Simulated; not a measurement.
# In2As3 polymorphs, one row open

Theory: DFT PBE, scalar-relativistic, plane waves, PAW. All cells share a 420 eV cutoff and Γ-centred k meshes spaced at most about 0.3 Å⁻¹ (about 0.25 or finer for metals, 2π included). No spin polarisation.

All energies are static (0 K, no zero-point motion). Rows are sorted by volume; energies count from the lowest form computed. Coordination counts As atoms around In (those within 1.25 times the shortest such distance or 1.15 times the sum of covalent radii; a plus sign parts nearer from farther groups; the shortest distance is added where it is long for a bond; a slash parts the counts of unlike sites). The table shows 5 of 6 forms computed.

```
row    form    source  atoms        coordination  V (Å³/atom)  gap on mesh (eV)  ΔE (meV/atom)
  1   P-4m2  invented      5              In 4+3         25.0                 0              ?
  2   Pn-3m  invented     10                In 6         28.2                 0            128
  3   P-3m1  invented      5                In 4         29.0                 0              0
  4   Pm-3m  invented      5  In 6/12 from 3.8 Å         29.9                 0            703
  5  P6/mmm  invented      5                In 3         43.7                 0            400
```

The cell of row 1:

Space group P-4m2 (No. 115). a = 3.851 Å, b = 3.851 Å, c = 8.445 Å, α = 90.00°, β = 90.00°, γ = 90.00°
```csv
atom,site,symmetry,x,y,z
In,2g,2mm.,0.5000,0.0000,0.3681
As,2g,2mm.,0.0000,0.5000,0.2095
As,1b,-4m2,0.5000,0.5000,0.0000
```

Question: Estimate the missing energy, and say where the row ranks.

Answer: 48 meV/atom, which puts it above row 3 and below row 2. Counting As atoms around In, row 1 has In 4+3 and the lowest form (row 3) has In 4. Row 1 and the lowest form (row 3) both hold As–As nets.

An observed structure of this formula, if there is one, may be missing.

In P-3m1, P-4m2, P6/mmm, Pm-3m an odd number of electrons in the primitive cell allows no gap without spin; a larger cell or a magnetic state could open one. Cells relaxed within their symmetry can be saddle points. Some candidate types were left out of the draw beforehand, so a known form may be missing.
